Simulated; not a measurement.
zincblende-structured CoN

Level of theory: DFT, PBEsol, scalar-relativistic, collinear spin; plane waves to 420 eV with PAW datasets, Γ-centred 12×12×12 mesh, 0.05 eV Gaussian smearing; PAW files: the program's generated set soft_2.

```xyz
2
Lattice="0.0000 2.0986 2.0986 2.0986 0.0000 2.0986 2.0986 2.0986 0.0000" Properties=species:S:1:pos:R:3 pbc="T T T"
Co    0.0000    0.0000    0.0000
N     1.0493    1.0493    1.0493
```

This is a trial structure made by placing the elements on a prototype's sites, so it needn't be the stable form.

Magnetic state: non-magnetic, site spin moments none.

The cell above was scaled in volume, its shape and atoms being fixed by the lattice's symmetry. Energies are counted from the cell above.

The cell is relaxed to zero pressure at this level.

```
V (Å³/atom)  ΔE (meV/atom)  P from the stress (GPa)
      8.873          14.13                    12.54
      9.058           3.50                     6.00
      9.243           0.00                     0.13
      9.428           2.99                    -5.14
      9.612          11.67                    -9.88
```

Task: Do the energies and the pressures agree? Compare −ΔE/ΔV between neighbouring points (1 meV/Å³ = 0.1602 GPa) with the mean of their pressures.

Result: 
| interval (Å³/atom) | −ΔE/ΔV (GPa) | mean P (GPa) |
| --- | --- | --- |
| 8.87 to 9.06 | 9.2 | 9.3 |
| 9.06 to 9.24 | 3.0 | 3.1 |
| 9.24 to 9.43 | -2.6 | -2.5 |
| 9.43 to 9.61 | -7.5 | -7.5 |
They differ by 0.08 GPa at most.

Task: What do the two routes give for V0, B0 and B0′?

Result: A third-order Birch–Murnaghan fit of the energies: V0 = 9.25 Å³/atom, B0 = 277 GPa, B0′ = 4.6. A polynomial of P in ln V, with B = −dP/d ln V at P = 0: V0 = 9.25 Å³/atom, B0 = 278 GPa, B0′ = 4.4.

B0·V0 = 277.4 GPa × 9.25 Å³ = 16.01 eV/atom sets the scale: near the minimum ΔE ≈ ½ B0 V0 x², with x = V/V0 − 1, and a pressure of 2.8 GPa squeezes the volume by about 1 %. At the ends of the curve: x = −4.0 % predicts 13.1 meV/atom and the run gives 14.1; x = +4.0 % predicts 12.5 meV/atom and the run gives 11.7. Compression costs more and expansion less than the parabola says, since the crystal stiffens as it shrinks; B0′ measures that.

The starting moments died out; a magnetic state reached from other starts isn't excluded. The run is a metal.

Cost: 5 of the runs behind this (inputs of 2 atoms) needed 3.5 to 10 s of wall time each (median 4.1 s), on 4 threads (processor not recorded). The program was a development build.
